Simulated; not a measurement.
A N vacancy in zincblende GaN, 63 atoms, charge +3

Level of theory: DFT, PBEsol, PAW, plane waves.

Command:

```sh
dft run in.yaml --threads 8 --pin off --max-ram 118750MiB --runs-dir r --events-out ev --progress --plain --backend cuda --devices 0,
```

The input less its lattice and atoms:

```yaml
crystal:
  symmetry: { detect: false }
kpoints:
  mp_grid: { grid: [1, 1, 1], shift: [0.25, 0.25, 0.25] }
hamiltonian:
  xc: pbesol
total_charge: 3
scf:
  occupations: { method: fermi_dirac, width: 0.01 }
relax:
  f_tol: 0.03
  max_steps: 80
  escape_saddle: false
  adjacent_minimum: "off"
output:
  forces: true
  eigenvalues: true
  populations: true
  charged_corrections: { epsilon: 9.7 }
```

Start:

```
Ga N
1.0
     8.99624    0.00000    0.00000
     0.00000    8.99624    0.00000
     0.00000    0.00000    8.99624
Ga N
32 31
Cartesian
  0.0064 0.0034 0.0391
  8.9922 0.0073 4.4958
  8.9849 4.4855 0.0196
  8.9914 4.5316 4.4995
  4.4664 0.0122 0.0092
  4.5259 0.0096 4.4875
  4.4896 4.4775 8.9593
  4.5140 4.4886 4.5258
  2.2545 2.2432 0.0078
  2.2216 2.2405 4.4853
  2.2396 6.7373 0.0162
  2.2341 6.7803 4.5088
  6.7359 2.2927 0.0085
  6.7097 2.2465 4.4969
  6.7382 6.7573 8.9692
  6.7355 6.7364 4.5188
  2.2720 8.9847 2.2937
  2.2394 0.0106 6.7514
  2.2562 4.5117 2.2484
  2.2546 4.4989 6.7557
  6.7080 0.0020 2.2481
  6.7445 8.9931 6.7285
  6.7503 4.4780 2.2466
  6.7751 4.5079 6.7490
  0.0375 2.2513 2.2512
  0.0120 2.2626 6.7434
  0.0096 6.7508 2.2426
  0.0002 6.7744 6.7506
  4.5179 2.2074 2.2921
  4.5112 2.2638 6.7683
  4.5189 6.7693 2.2445
  4.4751 6.7563 6.7301
  1.1248 1.1336 1.1255
  1.1434 1.1336 5.6438
  1.1280 5.6051 1.1002
  1.1504 5.6260 5.6283
  5.6511 1.1213 1.1491
  5.6672 1.1123 5.5970
  5.5866 5.6100 1.1279
  3.3708 3.3956 1.1243
  3.3449 3.3810 5.6401
  3.3696 7.8776 1.1506
  3.3529 7.8295 5.5987
  7.8766 3.3603 1.1193
  7.8291 3.3536 5.6140
  7.8691 7.8933 1.1052
  7.8473 7.9080 5.6288
  3.3479 1.0860 3.3496
  3.3636 1.1490 7.8328
  3.3524 5.6466 3.3617
  3.3693 5.6163 7.8570
  7.8789 1.1135 3.3617
  7.8923 1.1573 7.8438
  7.8830 5.6235 3.3463
  7.8720 5.6202 7.8732
  1.1187 3.4137 3.3815
  1.1227 3.3778 7.8348
  1.1563 7.8566 3.3609
  1.1229 7.8683 7.8631
  5.6296 3.3781 3.3969
  5.6173 3.3634 7.8878
  5.6505 7.8586 3.3639
  5.5976 7.8456 7.8396
```

Steps:

```csv
step,energy less the first (eV),largest force component (eV/Å)
start,0.000,1.259
1,-0.561,0.688
2,-1.394,1.072
3,-1.752,0.884
4,-2.091,0.249
5,-2.119,0.042
6,-2.120,0.017
```

A structure on the way, about -1.39 eV from the start:

```
Ga N
1.0
     8.99624    0.00000    0.00000
     0.00000    8.99624    0.00000
     0.00000    0.00000    8.99624
Ga N
32 31
Cartesian
  8.9927 0.0031 0.0039
  8.9834 0.0073 4.4837
  0.0164 4.4928 0.0059
  0.0276 4.4853 4.4872
  4.4940 0.0028 0.0065
  4.4844 0.0222 4.5042
  4.5066 4.5095 0.0295
  4.4147 4.4272 4.3982
  2.2411 2.2473 0.0045
  2.2495 2.2515 4.4956
  2.2444 6.7567 0.0034
  2.2394 6.7541 4.5005
  6.7625 2.2381 8.9943
  6.7612 2.2420 4.5084
  6.7572 6.7503 0.0231
  6.8227 6.8319 4.3989
  2.2450 0.0069 2.2457
  2.2352 0.0188 6.7570
  2.2521 4.4828 2.2493
  2.2300 4.4991 6.7421
  6.7642 0.0112 2.2429
  6.7574 0.0255 6.7458
  6.7514 4.5087 2.2347
  6.8313 4.3969 6.8236
  8.9832 2.2419 2.2406
  0.0048 2.2352 6.7696
  8.9937 6.7569 2.2587
  0.0270 6.7436 6.7602
  4.4756 2.2623 2.2209
  4.4871 2.2328 6.7558
  4.4925 6.7451 2.2270
  4.3941 6.8552 6.8581
  1.1213 1.1246 1.1191
  1.1150 1.1217 5.6057
  1.1216 5.6328 1.1308
  1.1110 5.6225 5.6123
  5.6157 1.1257 1.1145
  5.6024 1.1328 5.6239
  5.6381 5.6308 1.1221
  3.3687 3.3699 1.1123
  3.3950 3.3825 5.6188
  3.3700 7.8751 1.1093
  3.3749 7.8870 5.6155
  7.8665 3.3829 1.1168
  7.8905 3.3809 5.6095
  7.8755 7.8642 1.1260
  7.8758 7.8496 5.6374
  3.3759 1.1401 3.3664
  3.3766 1.1152 7.8835
  3.3803 5.6295 3.3752
  3.3744 5.6060 7.8718
  7.8664 1.1321 3.3729
  7.8645 1.1112 7.8774
  7.8681 5.6078 3.3840
  7.8612 5.6308 7.8624
  1.1265 3.3534 3.3591
  1.1249 3.3751 7.8743
  1.1127 7.8800 3.3746
  1.1250 7.8777 7.8736
  5.6298 3.3701 3.3630
  5.6088 3.3746 7.8668
  5.5946 7.8826 3.3674
  5.6514 7.8814 7.8769
```

End:

```
Ga N
1.0
     8.99624    0.00000    0.00000
     0.00000    8.99624    0.00000
     0.00000    0.00000    8.99624
Ga N
32 31
Cartesian
  0.0043 0.0067 0.0037
  0.0254 0.0279 4.4781
  0.0250 4.4814 0.0248
  0.0179 4.5035 4.5003
  4.4787 0.0276 0.0248
  4.5005 0.0208 4.5002
  4.5001 4.5031 0.0177
  4.2827 4.2857 4.2827
  2.2443 2.2469 0.0022
  2.2201 2.2232 4.4770
  2.2218 6.7660 0.0259
  2.2293 6.7460 4.5001
  6.7629 2.2245 0.0263
  6.7431 2.2316 4.5001
  6.7460 6.7483 0.0206
  6.9619 6.9645 4.2821
  2.2448 0.0053 2.2440
  2.2219 0.0290 6.7629
  2.2200 4.4800 2.2203
  2.2288 4.5029 6.7429
  6.7630 0.0290 2.2221
  6.7459 0.0235 6.7454
  6.7434 4.5031 2.2284
  6.9619 4.2846 6.9623
  0.0025 2.2472 2.2441
  0.0259 2.2252 6.7628
  0.0265 6.7663 2.2221
  0.0207 6.7481 6.7447
  4.4773 2.2237 2.2207
  4.5001 2.2313 6.7427
  4.5006 6.7459 2.2285
  4.2820 6.9649 6.9620
  1.1244 1.1271 1.1243
  1.1228 1.1261 5.6214
  1.1228 5.6244 1.1229
  1.1234 5.6250 5.6217
  5.6212 1.1258 1.1233
  5.6224 1.1258 5.6220
  5.6223 5.6247 1.1224
  3.3738 3.3768 1.1202
  3.3687 3.3714 5.6348
  3.3748 7.8712 1.1262
  3.3685 7.8768 5.6068
  7.8687 3.3774 1.1258
  7.8737 3.3715 5.6066
  7.8709 7.8738 1.1232
  7.8747 7.8774 5.6392
  3.3740 1.1232 3.3741
  3.3747 1.1290 7.8685
  3.3691 5.6376 3.3684
  3.3681 5.6096 7.8735
  7.8687 1.1292 3.3744
  7.8708 1.1260 7.8709
  7.8738 5.6097 3.3678
  7.8748 5.6429 7.8740
  1.1198 3.3770 3.3740
  1.1265 3.3775 7.8686
  1.1268 7.8716 3.3746
  1.1227 7.8734 7.8704
  5.6352 3.3718 3.3686
  5.6065 3.3708 7.8734
  5.6066 7.8763 3.3682
  5.6404 7.8773 7.8745
```

The run converged.

Time: 6.8 s of wall time on one NVIDIA GB300 with 8 processor threads, on a host shared with other runs; peak host memory 1.9 GiB.

Task: How much energy did the relaxation gain, and which atom moved most?

Result: 2.12 eV in 6 steps, from a start with small random displacements; atom 16 (Ga) moved 0.40 Å, the median atom 0.04 Å (drift of the whole cell removed).
